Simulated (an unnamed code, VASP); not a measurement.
Two plane-wave programs on AlP

The input INCAR:

```
PREC = Accurate
ENCUT = 520
EDIFF = 1E-6
ISMEAR = -1
SIGMA = 0.1
LREAL = False
LASPH = True
NELM = 80
ALGO = Normal
ISIF = 2
LWAVE = False
LCHARG = False
GGA = PE
NBANDS = 11
```

The input KPOINTS:

```
Automatic mesh
0
Gamma
  6 6 6
```

Contents of POSCAR:

```
AlP
1.0
    0.0000000000      2.5839260000      2.5839260000
    2.5839260000      0.0000000000      2.5839260000
    2.5839260000      2.5839260000      0.0000000000
Al P
1 1
Direct
    0.5000000000      0.5000000000      0.5000000000
    0.0000000000      0.0000000000      0.0000000000
```

Input for the unnamed code:

```yaml
crystal:
  lattice:
    - [0.0, 2.583926, 2.583926]
    - [2.583926, 0.0, 2.583926]
    - [2.583926, 2.583926, 0.0]
  atoms:
    - { symbol: Al, position: [0.5, 0.5, 0.5] }
    - { symbol: P, position: [0.0, 0.0, 0.0] }
  symmetry: { tolerance: 0.0003 }
kpoints:
  mp_grid: { grid: [6, 6, 6], shift: [0, 0, 0] }
magnetization:
  spin_polarized: false
scf:
  occupations: { method: fermi_dirac }
hamiltonian:
  pseudopotentials: { kind: paw }
  xc: pbe
basis:
  ecutwfc: 420
output:
  forces: true
  stress: true
  eigenvalues: true
```

The cell was built by a generator and needn't be a form met in nature.

Alike in both runs: task single point; functional PBE; k mesh 6 × 6 × 6; no spin polarisation.

|  | VASP | unnamed code |
| --- | --- | --- |
| version | VASP 6.6.1 | unnamed code |
| potentials or method | VASP PAW PBE potentials, release 64 (Al, P) | PAW plane waves |
| plane-wave cutoff (eV) | 520 | 420 |
| occupations | fermi-dirac, width 0.1 eV | fermi-dirac |
| valence electrons in the cell | 8 | 8 |

The unnamed code gave:

- gap on the k mesh at the Fermi level (eV): none
- pressure (GPa): -4.6

Estimate VASP's values.

gap on the k mesh at the Fermi level (eV): none; pressure (GPa): -4.7.

A gap of «none» marks a metal or a gap that the smearing closes.
